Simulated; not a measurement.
Computed with DFT PBE, scalar-relativistic, plane waves, PAW, and for the lanthanide a 4f-in-core norm-conserving potential. Settings: cutoff 690 eV, Γ-centred meshes spaced at most about 0.3 Å⁻¹, and about 0.25 Å⁻¹ or finer for metals (2π included), Gaussian smearing. No spin polarisation.

All energies are static (0 K, no zero-point motion).

Two relaxed structures of TmZnS3:

A.

```
Tm Zn S
1.0
     5.20332    0.00000    0.00000
     0.00000    5.20332    0.00000
     0.00000    0.00000    5.25202
Tm Zn S
1 1 3
Direct
  0.50000 0.50000 0.00000
  0.00000 0.00000 0.00000
  0.50000 0.50000 0.50000
  0.00000 0.50000 0.00000
  0.50000 0.00000 0.00000
```

B.

```
Tm Zn S
1.0
     4.63787    0.00000    0.00000
     0.00000    4.63787    0.00000
     0.00000    0.00000    4.63787
Tm Zn S
1 1 3
Direct
  0.00000 0.00000 0.00000
  0.50000 0.50000 0.50000
  0.00000 0.50000 0.50000
  0.50000 0.50000 0.00000
  0.50000 0.00000 0.50000
```

Question: Which form is favoured at zero pressure, and by what margin per atom?

Answer: A is lower, by 198 meV/atom. A has space group P4/mmm (No. 123), 28.4 Å³/atom and no gap on its mesh; B has the cubic perovskite type, space group Pm-3m (No. 221), 20.0 Å³/atom and no gap. Counting S atoms around Tm and Zn (those within 1.25 times the shortest such distance or 1.15 times the sum of covalent radii, 1.27 where that leaves under three), A has Tm 6, Zn 4 and B has Tm 12, Zn 6. The lower one is the more open, so pressure narrows the difference. In A, Tm has 6 S at 2.60–2.63 Å; Zn has 4 S at 2.60 Å; S on a site of symmetry 4/mmm is surrounded by 2 Tm at 2.63 Å; 1 more site not described. In B, Tm has 12 S at 3.28 Å; Zn is surrounded by 6 S at 2.32 Å; S has 2 Zn at 2.32 Å, 4 Tm at 3.28 Å and 8 S at 3.28 Å. Both come from invented guesses.

In P4/mmm, Pm-3m an odd number of valence electrons (the lanthanide is held trivalent, its 4f shell in the core) allows no gap without spin; another valence of the lanthanide, a larger cell or a magnetic state could open one. Cells relaxed within their symmetry can be saddle points.

The lanthanide is trivalent by construction, without f bands, f moments or other valences.
